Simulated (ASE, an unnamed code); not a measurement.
**Generalised stacking fault on (111) (shuffle set) of a GaAs-GaSb solid solution (48 atoms): a single point**

Aim: energy, forces, charges and density of states of generalised stacking fault on (111) (shuffle set) of a GaAs-GaSb solid solution (48 atoms) at a fixed geometry.

Program: the unnamed code. Level of theory: Kohn-Sham DFT, PBE, PAW (set soft_2), plane waves. Results are calculated unless marked as measured.

**1. The starting structure**

The cell holds 48 atoms: 24 Ga, 10 Sb and 14 As. Cell: a = 8.267 Å, b = 7.159 Å, c = 20.435 Å, α = 90.0°, β = 82.3°, γ = 90.0°. It derives from GaAs and GaSb. Zinc-blende GaAs lattice (a = 5.8453 Å, the value set for the mixture), cell with z along [111], 2 x 1 x 2 periods; the third cell vector is tilted by 0.667 of 1/2[1-10] and lengthened by 0 Å, so the cell holds one fault (shuffle set); displaced by a Gaussian of 0.01 Å; 10 of 24 As sites given to Sb at random (lattice constant by Vegard's rule between GaAs and GaSb).

Before any run, some limits are plain. The host structure and its lattice constant were typed by rule, without a check against the phase diagram. No spin–orbit coupling is included, so levels derived from the heavy atoms are approximate.

**2. Plane-wave single point**

The electrons are solved once, with the atoms held.

input.yaml

```yaml
crystal:
  lattice:
    - [8.2665, 0.0, 0.0]
    - [0.0, 7.159, 0.0]
    - [2.75547, 0.0, 20.24871]
  atoms:
    - { symbol: Ga, position: [0.43918, 0.49949, 0.93768] }
    - { symbol: Sb, position: [0.72845, 0.4992, 0.06321] }
    - { symbol: Ga, position: [0.71527, 0.83, 0.10396] }
    - { symbol: As, position: [0.67224, 0.83388, 0.2295] }
    - { symbol: Ga, position: [0.93843, 0.49954, 0.93758] }
    - { symbol: As, position: [0.23014, 0.4992, 0.06177] }
    - { symbol: Ga, position: [0.21545, 0.82928, 0.10454] }
    - { symbol: As, position: [0.17371, 0.834, 0.22878] }
    - { symbol: Ga, position: [0.1871, 0.99956, 0.93837] }
    - { symbol: As, position: [0.47957, 0.99925, 0.06255] }
    - { symbol: Ga, position: [0.46652, 0.33332, 0.10376] }
    - { symbol: As, position: [0.4245, 0.3356, 0.22934] }
    - { symbol: Ga, position: [0.40853, 0.66593, 0.2709] }
    - { symbol: As, position: [0.36763, 0.66478, 0.39516] }
    - { symbol: Ga, position: [0.66165, 0.16793, 0.27045] }
    - { symbol: Sb, position: [0.61925, 0.16633, 0.39564] }
    - { symbol: Ga, position: [0.60186, 0.49978, 0.43723] }
    - { symbol: Sb, position: [0.56387, 0.49925, 0.56253] }
    - { symbol: Ga, position: [0.55193, 0.83457, 0.6035] }
    - { symbol: Sb, position: [0.50647, 0.83417, 0.7283] }
    - { symbol: Ga, position: [0.68945, 0.99944, 0.93813] }
    - { symbol: Sb, position: [0.97907, 0.00078, 0.06254] }
    - { symbol: Ga, position: [0.96371, 0.33452, 0.10452] }
    - { symbol: As, position: [0.92359, 0.33382, 0.22945] }
    - { symbol: Ga, position: [0.91164, 0.6683, 0.26992] }
    - { symbol: Sb, position: [0.8679, 0.66748, 0.3962] }
    - { symbol: Ga, position: [0.15676, 0.16454, 0.27121] }
    - { symbol: As, position: [0.12006, 0.16734, 0.3957] }
    - { symbol: Ga, position: [0.10445, 0.5001, 0.43672] }
    - { symbol: As, position: [0.06306, 0.50078, 0.56304] }
    - { symbol: Ga, position: [0.04963, 0.8358, 0.60407] }
    - { symbol: As, position: [0.00719, 0.83168, 0.72965] }
    - { symbol: Ga, position: [0.35477, 0.99942, 0.43695] }
    - { symbol: As, position: [0.31193, 0.00019, 0.56227] }
    - { symbol: Ga, position: [0.29842, 0.33277, 0.604] }
    - { symbol: As, position: [0.2572, 0.33311, 0.72967] }
    - { symbol: Ga, position: [0.24124, 0.66692, 0.77153] }
    - { symbol: Sb, position: [0.2017, 0.66746, 0.89552] }
    - { symbol: Ga, position: [0.49399, 0.16802, 0.77052] }
    - { symbol: Sb, position: [0.4505, 0.16664, 0.89623] }
    - { symbol: Ga, position: [0.85338, 0.99782, 0.43705] }
    - { symbol: Sb, position: [0.81181, 0.0022, 0.56253] }
    - { symbol: Ga, position: [0.8007, 0.33333, 0.60397] }
    - { symbol: As, position: [0.75592, 0.33141, 0.72925] }
    - { symbol: Ga, position: [0.74508, 0.66722, 0.77169] }
    - { symbol: As, position: [0.69897, 0.66543, 0.89609] }
    - { symbol: Ga, position: [0.99277, 0.16662, 0.77061] }
    - { symbol: Sb, position: [0.95318, 0.16416, 0.8957] }
kpoints:
  mp_grid: { grid: [2, 2, 1] }
hamiltonian:
  xc: pbe
scf:
  occupations: { method: fermi_dirac, width: 0.05 }
output:
  forces: true
  stress: true
  populations: true
  dos:
    method: { smearing: { sigma: 0.1 } }
    de: 0.1
    projected: { site_lists: { As: [As], Ga: [Ga], Sb: [Sb] } }
  eigenvalues: true
  write_density: true
  write_potential: true
  volumetric_format: npy
```

Started as:

```console
$ dft run input.yaml --threads 8 --pin off --max-ram 15872MiB --backend cpu --events-out ev --progress --plain --runs-dir out
```

Numbers of over 12 decimals in the logs are rounded to 6 here.

Output:

```text
Engine: dft, aarch64-unknown-linux-gnu
Pseudopotentials: kind: paw
Pseudopotential: Ga, paw, valence charge 13, recommended cutoff 420 eV (normal), Ga.paw
Pseudopotential: Sb, paw, valence charge 15, recommended cutoff 420 eV (normal), Sb.paw
Pseudopotential: As, paw, valence charge 15, recommended cutoff 420 eV (normal), As.paw
Functional definition: PBE
  parameter kappa = 0.804
  parameter beta = 0.066725
  exchange = pbe_x(kappa = kappa, mu = beta*pi^2/3)
  correlation = pbe_c(beta = beta)
Crystal: 48 atoms, lattice volume = 1198.316 Å³
Basis set: ecut = 420 eV, 23423 PW (Γ), exchange–correlation on 120×96×288 points (8 copies of the dense FFT grid, shifted against one another)
Bands: 404, of which v1, the nominal top of the filled ones, is band 336 counted from 1 (335 counted from 0)
Symmetry: 1 space group operations
Space group: P1 (ITA 1), of the structure as read, at distance tolerance 1.1e-4 Å
k-points: 4
Non-local potential: Ga, projectors of the file, l = 0: 2, l = 1: 2, l = 2: 3, l = 3: 1
Non-local potential: Sb, projectors of the file, l = 0: 2, l = 1: 2, l = 2: 2, l = 3: 2
Non-local potential: As, projectors of the file, l = 0: 2, l = 1: 2, l = 2: 3, l = 3: 1
PAW form: soft (Blöchl's): semilocal exchange-correlation on the pseudo side does not see the compensation charge
PAW one-centre angular grid: Ga, 590 points (default); XC on 64 Gauss nodes
PAW one-centre angular grid: Sb, 590 points (default); XC on 64 Gauss nodes
PAW one-centre angular grid: As, 590 points (default); XC on 64 Gauss nodes
Initial density: superposition of atomic densities (neutral atoms: chi_scale 0, normalization atom), corrected by the library's trained network
Initial wavefunctions: pseudopotential atomic-orbital guess
Functional: x = pbe(κ = 0.804, μ = 0.219515), c = pbe(β = 0.066725)
SCF iter   1: F=—  HF=-223629.472363 eV  |F-HF|=—  |Δ(HF+E_count)|=         —  Δρ=1.85e-3  dr2=8.60e-2  ethr=1.77e-3  ⟨swp⟩=6.0  Hψ=5870  notcnv=0  defer=28
preconditioner: auto → LDOS  [metal: Δε(μ)=0.108 eV  Ē_g=14.090 eV  σ=0.050 eV  W_gap=0.49  n_scr=310 (ndim 8)  ℏωp=22.3 eV  f_vac=0.080  D(μ)=4.67/eV (n_scr^D=8)  β→1.0]
SCF iter   2: F=—  HF=-223629.442682 eV  |F-HF|=—  |Δ(HF+E_count)|=   2.97e-2  Δρ=1.44e-3  dr2=5.01e-2  ethr=1.28e-5  ⟨swp⟩=2.0  Hψ=2983  notcnv=0  defer=213
SCF iter   3: F=—  HF=-223629.427767 eV  |F-HF|=—  |Δ(HF+E_count)|=   1.49e-2  Δρ=3.83e-4  dr2=4.44e-3  ethr=7.46e-6  ⟨swp⟩=2.0  Hψ=2514  notcnv=0  defer=213
SCF iter   4: F=—  HF=-223629.426280 eV  |F-HF|=—  |Δ(HF+E_count)|=   1.49e-3  Δρ=8.54e-5  dr2=1.69e-4  ethr=6.61e-7  ⟨swp⟩=2.0  Hψ=2408  notcnv=0  defer=213
SCF iter   5: F=—  HF=-223629.426288 eV  |F-HF|=—  |Δ(HF+E_count)|=   8.18e-6  Δρ=3.32e-5  dr2=3.20e-5  ethr=2.52e-8  ⟨swp⟩=2.0  Hψ=2471  notcnv=0  defer=213
SCF iter   6: F=—  HF=-223629.426449 eV  |F-HF|=—  |Δ(HF+E_count)|=   1.60e-4  Δρ=1.02e-5  dr2=2.02e-6  ethr=4.76e-9  ⟨swp⟩=2.0  Hψ=2570  notcnv=0  defer=186
SCF iter   7: F=—  HF=-223629.426449 eV  |F-HF|=—  |Δ(HF+E_count)|=   6.16e-7  Δρ=3.63e-6  dr2=2.02e-7  ethr=3.01e-10  ⟨swp⟩=2.0  Hψ=2470  notcnv=0  defer=186
SCF iter   8: F=-223629.426449 eV  HF=-223629.426449 eV  |F-HF|=2.53e-8  |Δ(HF+E_count)|=   1.65e-7  Δρ=1.28e-6  dr2=1.91e-8  ethr=1.49e-11  ⟨swp⟩=14.2  Hψ=12370  notcnv=0
SCF 1 converged in 8 iterations: F = -223629.426449 eV  dr2 = 1.91e-8
  greatest PAW one-centre occupation: 0.999 electrons in one spin orbital (limit 2), on the As atom at site 45 (counted from 0), in its partial waves of l = 2
SCF converged after 8 iterations
Free energy (F): -223629.426449 eV
Harris-Foulkes:  -223629.426449 eV  (|F-HF|=2.53e-8)
Internal energy: -223629.385459 eV  (E = F + TS)
E sigma→0 (E₀):  -223629.405954 eV
Entropy (-TS):   -0.040990 eV (-0.854 meV/atom)
Fermi energy:    8.171786 eV
--- Per-component energies (eV) ---
  E_band       = -6966.173240
  E_kinetic    = 6304.444136
  E_local      = -93801.745586  (includes V_loc(G=0)·N_el)
  E_nonlocal   = 4431.998169
  E_hartree    = 45571.778381
  E_xc         = -4152.158715
  E_vxc        = -3464.738582  (∫ρ·V_xc dr)
  E_paw        = -119185.798823  (= ΣΔE_a)
  E_vpaw       = -11579.684573  (= ΣTr[D̂ρ^β])
  E_aug_tail   = -0.002612  (compensation charges beyond the density's cutoff)
  E_ewald      = -62797.900408
  E_smearing   = -0.040990  (= −TS)
  E_closure    = 0.000000  (closes the sum)
  Σ components = -223629.426449   (vs F -223629.426449, Δ=0.00e0)
--- Forces (eV/Å), atoms counted from 1 ---
  atom   1  Ga     0.05653211     0.48793742     0.90565031
  atom   2  Sb     0.79990361     0.09676570    -1.42869214
  atom   3  Ga    -1.17046520     0.69614221     0.96959619
  atom   4  As     0.18906718     0.05148954    -0.04430956
  atom   5  Ga    -1.61363644     0.37987832     0.76735593
  atom   6  As     0.85859624     0.02613457    -0.27600619
  atom   7  Ga     0.78518479    -0.59751481     0.43244861
  atom   8  As     0.21177973    -0.04772480     0.11543747
  atom   9  Ga    -0.43199596    -0.12477811     1.12739617
  atom  10  As     0.86497764     0.02890689    -0.31812730
  atom  11  Ga    -1.34357734    -0.85108477     0.65392203
  atom  12  As    -0.02117126    -0.19050172    -0.00010721
  atom  13  Ga    -0.02400481     0.02814219    -0.08115737
  atom  14  As    -0.02747922     0.14340791     0.16083263
[...]
atom  47  Ga    -0.10056916    -0.01976092    -1.25872913
  atom  48  Sb    -0.17080582     0.30954249    -0.10151536
  max |Σ_I F_I| component: 3.81e-5 eV/Å
--- Stress (GPa, compression-positive) ---
        3.823446      -0.072612       1.540321
       -0.072612       3.599439      -0.340349
        1.540321      -0.340349       3.107286
  P = ⅓ Tr σ = 3.5101 GPa (35.101 kbar)
--- Band table (eV) ---
  k-point 0: bands = ["-27.4044", "-27.4025", "-27.3814", "-27.3741", [... 388 levels ...], "12.6231", "12.9553", "12.9909", "13.0414", "13.0933", "13.1601", "13.2183", "13.2682", "13.2859", "13.3894", "13.4248", "13.5961"]
[...]
--- Löwdin populations: 48 sites ---
  site symbol       q [e]
     0     Ga     13.1120
     1     Sb     14.6634
     2     Ga     13.1346
[...]
47     Sb     14.5851
  spilling = 0.001541 (of n_electrons = 672.000000)
```

It took 63 s on 8 threads of Arm Neoverse V1, shared host; peak memory 8 GiB.

Read from the output:

```
free energy                             : -223629.4264 eV
free energy per atom                    : -4658.9464 eV/atom
SCF cycles                              : 8
pressure                                : 3.51 GPa
r.m.s. force component                  : 0.5738 eV/Å
longest force                           : 1.827 eV/Å
Fermi energy                            : 8.172 eV
levels partly filled by over 2 per cent : 5
spilling of the projection              : 0.001541
```

Neighbours are counted within 2.82 Å (Ga-As), 3.05 Å (Ga-Sb), cutoffs set anew for this text.

Length of the force by element and coordination:

```
element  coordination  atoms  mean length of the force (eV/Å)  spread   least   most
     As           all     14                            0.303   0.257  0.0681  0.922
     As             3      2                            0.912  0.0099   0.902  0.922
     As             4     12                            0.202   0.071  0.0681  0.321
     Ga           all     24                             1.23   0.406  0.0892   1.83
     Ga             3      2                             1.41   0.375    1.03   1.78
     Ga             4     22                             1.21   0.404  0.0892   1.83
     Sb           all     10                            0.522   0.496   0.147   1.64
```

Löwdin charges by element and coordination (they lack the spilled electrons, 0.022 e an atom on average):

```
element  coordination  atoms  mean charge (e)  spread    least     most
     As           all     14          -0.0298  0.0212  -0.0834  -0.0066
     As             3      2          -0.0803  0.0032  -0.0834  -0.0771
     As             4     12          -0.0213  0.0053  -0.0277  -0.0066
     Ga           all     24           -0.101  0.0867   -0.269   0.0524
     Ga             3      2           -0.117   0.005   -0.122   -0.112
     Ga             4     22          -0.0997  0.0904   -0.269   0.0524
     Sb           all     10            0.388   0.034    0.316    0.430
```

Density of states as counts of states in windows of 1 eV (from the Fermi level), total and the larger projections:

```csv
from (eV),to (eV),total,Ga p,As p,Sb p,Ga s,Sb s
-10,-9,9.9,2.5,0.1,0.1,0.8,4.8
-9,-8,0.0,0.0,0.0,0.0,0.0,0.0
-8,-7,1.9,0.1,0.2,0.5,0.9,0.0
-7,-6,24.3,1.9,5.1,4.7,11.2,0.5
-6,-5,11.6,1.2,2.7,1.9,4.2,0.7
-5,-4,6.8,1.0,1.5,1.3,1.8,0.5
-4,-3,27.0,9.4,8.7,6.2,1.6,0.4
-3,-2,32.4,11.1,12.6,7.1,0.8,0.2
-2,-1,30.3,9.1,12.8,7.3,0.5,0.1
-1,0,9.6,2.1,4.3,2.6,0.3,0.1
0,1,7.5,2.3,1.2,1.0,1.8,0.3
1,2,19.3,6.0,3.1,2.3,4.2,0.8
2,3,26.9,8.1,5.1,3.3,5.2,1.2
3,4,27.1,14.2,3.8,2.3,1.7,0.9
4,5,34.9,16.4,5.4,3.8,1.9,0.7
```

Between -26 and -10 eV lie 278 more states.

The stored curve holds about 432 of the 672 electrons; the rest, give or take the few that broadening carries across the Fermi level, lie in deeper levels below its range.

The levels nearest the highest filled one (over half full), pooled over k-points and spins:

```csv
level less the highest filled one (eV),occupation
-0.354,2.00
-0.336,2.00
-0.244,1.99
-0.214,1.99
-0.143,1.96
0,1.44
0.109,0.452
0.201,0.089
0.208,0.078
0.467,0
0.632,0
0.677,0
```

Electrostatic potential energy in the ca plane at fractional y = 0.000, with atoms of Ga and As and Sb within 0.2 Å of it. With pseudopotentials it is smooth inside the atoms' cores, unlike the true potential.

Ten even steps from '0' (-16 eV) to '9' (12 eV), each cell a mean:
```
61000037999999999999987545788877788899998877
73000048999999999999984101477521258999999888
87411368999999999999972000156200016899999999
98876789999999999999973000155000003899999999
99988889999999999999986200266100003799999999
89998888999988889999987654687400015899999999
89998888999887788999887788898753347899999999
89888889999887778999876789999987778999999999
87656899999988888999876789999998888899988888
85343489999999999999887789999999888899887778
73798369999999999999988788999999888899876667
83799458999999999999987545799988888999887677
85366268999999999999974100478743478999988888
98533589999999999999972000167446437999999989
99887889999999999999973000156379935899999999
99998889999999999999986200267369935899999999
99998888999988889999998755688634436999999999
89998888999887788999988888899875568999999999
88878889999887778899988899999998888999999999
86434689999988888999988899999999888899999899
73000279999999999999988899999999887899988888
61000048999999999999998888999998888899988777
```
Columns run along c (16.0 Å, from fractional 0.00 to 0.79 of the cell; values clipped at the 3rd and 97th percentile), rows up along a (8.3 Å). Atoms in or near the plane, at fractional coordinates: As at (0.06, 0.48), Sb at (0.06, 0.98), Ga at (0.44, 0.35), As at (0.56, 0.31), Ga at (0.44, 0.85), Sb at (0.56, 0.81).

Valence density in the ca plane at fractional y = 0.000, with atoms of Ga and As and Sb within 0.2 Å of it. It is the smooth field of the valence electrons, not physical close to the nuclei.

Ten steps, logarithmic in the rise over the least value, from '0' (0 e/Å³) to '9' (25 e/Å³), each cell a mean:
```
13698521000000000000001121100011111000001111
12466421000000000000001355311123321100000111
01233210000000000000002699522246642100000000
00111110000000000000002599622368963100000000
00001110000000000000001255321258863100000000
00000100000011110000001122111135542100000000
00000100000111211000011111000112221100000000
11111100000111211000011110000001111000000000
11222110000011111000011110000000111000001111
12454210000000000000011110000000010000011111
13798420000000000000001111000000010000011222
13799521000000000000001222100011111000001121
12466420000000000000001365311122221000001111
01233210000000000000002699521246642100000000
00111110000000000000001599622269962100000000
00001100000000000000001255311258963100000000
00000000000011110000001122111135642100000000
00000100000111211000001111000012221000000000
11111110000111211000011110000001111000000000
11222110000011111000011110000000011000000110
12454210000000000000001110000000010000001111
13688421000000000000001111000000111000001121
```
Columns run along c (16.0 Å, from fractional 0.00 to 0.78 of the cell), rows up along a (8.3 Å). Atoms in or near the plane, at fractional coordinates: As at (0.06, 0.48), Sb at (0.06, 0.98), Ga at (0.44, 0.35), As at (0.56, 0.31), Ga at (0.44, 0.85), Sb at (0.56, 0.81).

Mean Löwdin charges: As -0.03, Ga -0.10, Sb +0.39 e. Charges this small depend on the projection, at times even in sign.

(Part 1 of 2 ends here.)

[Logs are printed without paths, hosts, clocks, repeated set-up lines and the standing remarks that a program may print on its own settings, such as how far it seeks lower states.]

[Hosts, paths, dates, database ids (printed as entryN), source tags and the programs' standing remarks are cut or masked in the printed files.]
